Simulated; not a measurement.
Method: DFT PBE, scalar-relativistic, plane waves, PAW. Plane waves to 420 eV, a 14×14×14 mesh through Γ for the 2-atom cell and 0.02 eV Gaussian smearing; no spin polarisation.

Energies over the elements count from the elements' standard structures at the same level, with no fitted energy shifts.

Task: Find a candidate tetragonal narrow-gap semiconductor made of Cd and S, with a gap near 0.5 eV, a formation energy near −0.53 eV/atom and about 22 Å³ per atom, in a cell of 2 atoms. Its symmetry should be I4mm (No. 107).

Result: CdS, space group I4mm (No. 107). Around Cd lie 5 S at 2.57–2.72 Å; around S lie 5 Cd at 2.57–2.72 Å.

```
Cd S
1.0
    -1.85888    1.85888    3.25064
     1.85888   -1.85888    3.25064
     1.85888    1.85888   -3.25064
Cd S
1 1
Direct
  0.67722 0.67722 0.00000
  0.07225 0.07225 0.00000
```

| Item | Value |
| --- | --- |
| Volume per atom | 22.46 Å³ |
| Density | 5.34 g/cm³ |
| Energy over the elements | −0.528 eV/atom |
| Gap on the 14×14×14 mesh of the 2-atom cell | 0.49 eV |

The structure comes from a generated guess, relaxed at this level; another structure or a mixture of phases may lie lower. The answer needn't be unique; the calculation gave this one.

Kohn–Sham gaps at this level usually fall short of measured ones. The reference form of S is held partly by dispersion forces, which this level lacks. This cell was reached by moving the atoms of another relaxed cell at random and relaxing again, last within the group found; it had no such test of its own.

Run times: 4 of the runs behind this (inputs of 2 to 12 atoms; 1 unconverged or failed) lasted 20 s to 3.5 min of wall time each, on one thread of Intel Xeon Gold 6455B (Sapphire Rapids). For example: PBE single point (12 atoms), 20 s; PBE cell relaxation (2 runs, 2 to 12 atoms), 23 to 38 s each. Each time covers all that its run computed. The hosts were shared, so the times are rough. The program was a development build.
